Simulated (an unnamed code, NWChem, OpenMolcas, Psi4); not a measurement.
Computed against measured: atomisation enthalpy at 298 K

10 molecules of light elements (H to F); the atomisation enthalpy at 298 K in kJ/mol, computed less measured. Shapes, held fixed at every level: PBE0-D4/def2-TZVP. Flexible molecules stand in one conformer, not always the lowest. Thermal terms are harmonic and unscaled (PBE0-D4/def2-TZVP); the spin-orbit lowering of the free atoms is taken from their spectra. Programs: unnamed code, NWChem 7.3.0, OpenMolcas 26.06, Psi4 1.11. A level may come from different programs for different species; with the same settings they agree closely. Measured values: Active Thermochemical Tables, CRC Handbook of Chemistry and Physics, NIST-JANAF tables.

Levels: A = BLYP/cc-pVDZ; B = PBE/cc-pVDZ; C = revPBE/cc-pVDZ.

| molecule | from tabulated heats | A | B | C |
| --- | --- | --- | --- | --- |
| C2F3N (SMILES N#CC(F)(F)F) | 2640 | +34 | +162 | +10 |
| C4N2 (2-butynedinitrile) | 3279 | +35 | +184 | +28 |
| C2H3F3 (1,1,1-trifluoroethane) | 3070 | -26 | +95 | -46 |
| C2H6O (ethanol) | 3226 | -93 | -5 | -110 |
| C2H7N (ethanamine) | 3480 | -91 | -1 | -112 |
| C3H6O (allyl alcohol) | 3832 | -99 | +25 | -111 |
| C3H6O (SMILES CC(C)=O) | 3924 | -83 | +44 | -90 |
| C4H6 (1,2-butadiene) | 4013 | -89 | +47 | -85 |
| C3H8O (1-propanol) | 4399 | -131 | 0 | -146 |
| C3H8O2 (dimethoxymethane) | 4742 | -104 | +42 | -138 |

(1) Which level does best on this set, which worst, and which err to one side?

Results:

(1) 
| level | kind | mean error | mean absolute error | worst case |
| --- | --- | --- | --- | --- |
| BLYP/cc-pVDZ | GGA | -64.7 | 78.5 | C3H8O |
| PBE/cc-pVDZ | GGA | +59.3 | 60.5 | C4N2 |
| revPBE/cc-pVDZ | GGA | -80.0 | 87.6 | C3H8O |

On this set PBE/cc-pVDZ has the smallest mean absolute error and revPBE/cc-pVDZ the largest. BLYP/cc-pVDZ is too low in 8 of 10; PBE/cc-pVDZ is too high in 7 of 10; revPBE/cc-pVDZ is too low in 8 of 10. The heats of C2F3N, C2H3F3 come from older tables and can be uncertain by 10 kJ/mol or more. Heats of the atoms come from ATcT where it has them. A functional in a double-zeta set wins here by errors that cancel. The set is small.

The errors depend on bonding as well as on the functional: all three levels place the two hydrogen-free nitriles at the most positive end, with trifluoroethane next. Semilocal exchange tends to overbind where several electron pairs share a compact region, as in multiple bonds and around fluorine, while a small basis describes the molecule less well than the free atoms and so pulls the other way. The balance probably tips towards overbinding in the nitriles and towards underbinding in the hydrogen-rich alcohols and the amine. Unsaturation alone does not order the set, since with PBE saturated dimethoxymethane (+42) lies beside 1,2-butadiene (+47).

Going from PBE to revPBE lowers every atomisation enthalpy, as expected from an exchange enhancement that favours the strongly inhomogeneous density of free atoms. This removes most of the excess in the nitriles but leaves the alcohols badly underbound, so no uniform shift would repair either functional. The ranking need not carry over to reactions that conserve bond types, where much of this error should cancel.

Cost, for example: PBE0-D4/def2-TZVP vibrational analysis in the unnamed code (7 runs, 6 to 13 atoms), 47 s to 2.4 min each on 2 to 4 threads. Some hosts were shared, so the times are rough. The unnamed code was a development build.
